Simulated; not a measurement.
P2O3: energy above lowest point and pressure against volume per atom

All results are calculated (development build). Equation of state of a cubic crystal from periodic Kohn-Sham density functional theory without spin; pressure corrected for the finite basis.

Cell of the first row (space group Pn-3m, No. 224):
```
P2O3
1.0
      4.7340     0.0000     0.0000
      0.0000     4.7340     0.0000
      0.0000     0.0000     4.7340
P O
4 6
Direct
  0.25000 0.25000 0.25000
  0.75000 0.75000 0.25000
  0.75000 0.25000 0.75000
  0.25000 0.75000 0.75000
  0.50000 0.00000 0.00000
  0.00000 0.50000 0.00000
  0.00000 0.00000 0.50000
  0.50000 0.50000 0.00000
  0.50000 0.00000 0.50000
  0.00000 0.50000 0.50000
```

Settings of every row: formula P2O3; structure type cubic X2O3; functional PBE; spin treatment none; k mesh 12x12x12; occupation method fermi-dirac; occupation width 0.061225619 eV; wave cutoff 700 eV; datasets hard PAW; density cutoff ratio 4.

Limits: a cubic model structure, not a phase known at ambient conditions; modest k-mesh, values are not fully converged in k.

```csv
row,volume per atom (Å³),energy above lowest point (meV/atom),pressure (GPa)
1,10.609,18.49,9.22
2,10.835,?,?
3,11.061,1.89,2.765
4,11.286,0,-0.036
5,11.512,1.87,-2.58
6,11.738,7.16,-4.887
7,11.963,15.54,-6.978
```

Question: what energy above lowest point and pressure should row 2 give?

Worked fit of energy above lowest point. Take u = (V_r/V)^(2/3) − 1 with V_r = 11.399 Å³ an atom, which is twice the finite (Eulerian) strain; such expansions in the strain, on which the Birch-Murnaghan equation of state is built, carry the rest volume and the bulk modulus. The shown rows have u = 0.04905, 0.02027, 0.00666, -0.00655, -0.01935, -0.03168. Least squares give energy above lowest point = 0.485 − 142.09 × u + 10461.7 × u² − 1658 × u³ meV/atom; a parabola predicts inner rows, each left out in turn, worse (root mean square 0.033 against 0.0062 meV/atom). The rows lie off it by 0.00, 0.00, 0.00, 0.01, 0.00, 0.00. Its lowest point lies at u = 0.0068, or V = 11.28 Å³ an atom, and the curvature there gives the bulk modulus at fixed shape and fractions, B = (4/9)(1 + u)² E″(u)/V = 133 GPa. The withheld row has u = 0.03441, so the fit gives 0.485 − 142.09 × (0.03441) + 10461.7 × (0.03441)² − 1658 × (0.03441)³ = 7.92 meV/atom.

The calculation gave 7.92 meV/atom. The fit meets it to the printed digit.

Worked fit of pressure. Take u = (V_r/V)^(2/3) − 1 with V_r = 11.399 Å³ an atom, which is twice the finite (Eulerian) strain; such expansions in the strain, on which the Birch-Murnaghan equation of state is built, carry the rest volume and the bulk modulus. The shown rows have u = 0.04905, 0.02027, 0.00666, -0.00655, -0.01935, -0.03168. Least squares give pressure = −1.3348 + 192.665 × u + 459.58 × u² GPa; a straight line predicts inner rows, each left out in turn, worse (root mean square 0.31 against 0.0067 GPa). The rows lie off it by -0.001, 0.006, -0.005, -0.003, 0.004, -0.001 (root mean square 0.0038 GPa). The pressure vanishes at u = 0.0068, or V = 11.28 Å³ an atom, and there the bulk modulus at fixed shape and fractions is B = −V dP/dV = (2/3)(1 + u) dP/du = 134 GPa. The withheld row has u = 0.03441, so the fit gives −1.3348 + 192.665 × (0.03441) + 459.58 × (0.03441)² = 5.839 GPa.

The calculation gave 5.842 GPa. The fit lies 0.003 GPa (0.019 % of the column's range) below it; its largest miss of a shown row is 0.006 GPa.
